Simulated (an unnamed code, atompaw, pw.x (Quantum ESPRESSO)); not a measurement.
## From atom to crystal: PAW (atompaw) potential for silicon (Si)

* Element: silicon (Si)
* Generator: atompaw 4.2.0.5
* Type: PAW
* Functional: LDA (PW92)
* Relativity: scalar-relativistic
* Frozen core: [Ne]
* Valence charge: 4
* Reference configuration: 3s1.75 3p2.25
* Partial waves: 3s (bound): rc 2.40 bohr; 3s channel at 1.3 Ry: rc 2.40 bohr; 3p (bound): rc 2.40 bohr; 3p channel at 0.3 Ry: rc 2.40 bohr; 3d channel at 0.05 Ry: rc 2.40 bohr; 3d channel at 1.2 Ry: rc 2.40 bohr
* Local potential: bessel scheme, radius 2.20 bohr
* Core correction: smooth core density matched at 2.35 bohr
* Augmentation charge: besselshape compensation charge, radius 2.15 bohr; PAW radius 2.40 bohr; waves and projectors: custom polynom2 7 10 vanderbiltortho

Atomic tests: cutoffs needed: 10 Ry and 18 Ry (the cutoffs (Ry, on a coarse ladder) from which the occupation-weighted sum of valence levels, in a spherical-Bessel basis at the reference potential, stays within 10 and 1 mRy of its value at 400 Ry); ghost test: no extra level below or beside the all-electron valence levels (s, p, d, f tested) (spherical-Bessel basis up to 400 Ry, 20 bohr box); lowest eigenvalue of the overlap operator: 0.88 (s channel).

Crystal test: bcc Si in pw.x 7.5, no spin, 15³ k-points, Fermi–Dirac smearing 0.01 Ry, cutoffs 40/400 Ry. The reference is all-electron LAPW (unnamed code) with the same functional, mesh and smearing; V0 and B0 come from Birch–Murnaghan fits to the pressures at five volumes. Errors are pseudo minus all-electron; Δ is the rms difference of the E(V) curves that follow from these fits, minima aligned, over ±6 % about the mean V0. Mesh and smearing are coarse, so the numbers serve the comparison and aren't converged zero-temperature values; the lattice is a test structure that the element need not adopt.

| V (Å³/atom) | P all-electron (GPa) | P pseudo (GPa) |
| --- | --- | --- |
| 13.383 | 6.06 | 7.28 |
| 13.735 | 2.95 | 4.04 |
| 14.087 | 0.22 | 1.21 |
| 14.439 | -2.17 | -1.28 |
| 14.791 | -4.26 | -3.46 |

All-electron: a0 = 3.045 Å (V0 = 14.12 Å³/atom), B0 = 101.1 GPa.

Pseudopotential: mean pressure error (GPa): +1.00; a0 (Å): 3.055; a0 error (%): +0.32; B0 error (%): -0.0; Δ (meV/atom): 3.0.

Task: At the middle volume, how do free energy and pressure move when the wave cutoff is lowered (ecutrho held at 400 Ry)?

Result:

| cutoff (Ry) | shift of F (meV/atom) | shift of P (GPa) |
| --- | --- | --- |
| 18 | +10.8 | -0.02 |
| 24 | +3.9 | -0.05 |
| 32 | +0.7 | +0.01 |

Input at the middle volume:

```
&control
  calculation='scf', prefix='x', pseudo_dir='./', outdir='./tmp', tstress=.true., disk_io='low'
/
&system
  ibrav=0, nat=1, ntyp=1, ecutwfc=40, ecutrho=400, nbnd=9,
  occupations='smearing', smearing='fd', degauss=0.01
/
&electrons
  conv_thr=1e-09, mixing_beta=0.4, electron_maxstep=70
/
ATOMIC_SPECIES
Si 1.0 Si.UPF
CELL_PARAMETERS angstrom
  -1.52143303 1.52143303 1.52143303
  1.52143303 -1.52143303 1.52143303
  1.52143303 1.52143303 -1.52143303
ATOMIC_POSITIONS crystal
Si 0.0000 0.0000 0.0000
K_POINTS automatic
15 15 15 0 0 0
```

```bash
pw.x < Si.scf.in > Si.scf.out
```

Lines of the output:

```
Message from routine setup:
     using ibrav=0 with symmetry is DISCOURAGED, use correct ibrav instead
     lattice parameter (alat)  =       4.9798  a.u.
     unit-cell volume          =      95.0638 (a.u.)^3
     number of electrons       =         4.00
     number of Kohn-Sham states=            9
     kinetic-energy cutoff     =      40.0000  Ry
     charge density cutoff     =     400.0000  Ry
     scf convergence threshold =      1.0E-09
     Exchange-correlation= SLA PW NOGX NOGC
     number of k points=   120  Fermi-Dirac smearing, width (Ry)=  0.0100
     iteration #  1     ecut=    40.00 Ry     beta= 0.40
     total energy              =     -44.61670103 Ry
     estimated scf accuracy    <       0.00194928 Ry
     iteration #  2     ecut=    40.00 Ry     beta= 0.40
     total energy              =     -44.61656778 Ry
     estimated scf accuracy    <       0.00059591 Ry
     iteration #  3     ecut=    40.00 Ry     beta= 0.40
     total energy              =     -44.61659650 Ry
     estimated scf accuracy    <       0.00000395 Ry
     iteration #  4     ecut=    40.00 Ry     beta= 0.40
     total energy              =     -44.61659853 Ry
     estimated scf accuracy    <       0.00000007 Ry
     iteration #  5     ecut=    40.00 Ry     beta= 0.40
     total energy              =     -44.61659858 Ry
     estimated scf accuracy    <       0.00000013 Ry
     iteration #  6     ecut=    40.00 Ry     beta= 0.40
     total energy              =     -44.61659858 Ry
     estimated scf accuracy    <       0.00000003 Ry
     iteration #  7     ecut=    40.00 Ry     beta= 0.40
     total energy              =     -44.61659858 Ry
     estimated scf accuracy    <       0.00000001 Ry
     iteration #  8     ecut=    40.00 Ry     beta= 0.40
     total energy              =     -44.61659858 Ry
     estimated scf accuracy    <          1.7E-09 Ry
     iteration #  9     ecut=    40.00 Ry     beta= 0.40
     the Fermi energy is    10.6778 ev
!    total energy              =     -44.61659858 Ry
     estimated scf accuracy    <          2.8E-10 Ry
     smearing contrib. (-TS)   =      -0.00182804 Ry
     The total energy is F=E-TS. E is the sum of the following terms:
     one-electron contribution =       5.22897387 Ry
     hartree contribution      =       0.02972973 Ry
     xc contribution           =      -2.47148569 Ry
     ewald contribution        =     -10.12623951 Ry
     one-center paw contrib.   =     -37.27574895 Ry
     convergence has been achieved in   9 iterations
          total   stress  (Ry/bohr**3)                   (kbar)     P=       12.08
```

The run at the middle volume (120 k-points, 9 iterations) took about 4.9 s on one core of a shared host (AMD EPYC 9R45 96-Core Processor, 96 threads, 376 GiB, load 9).
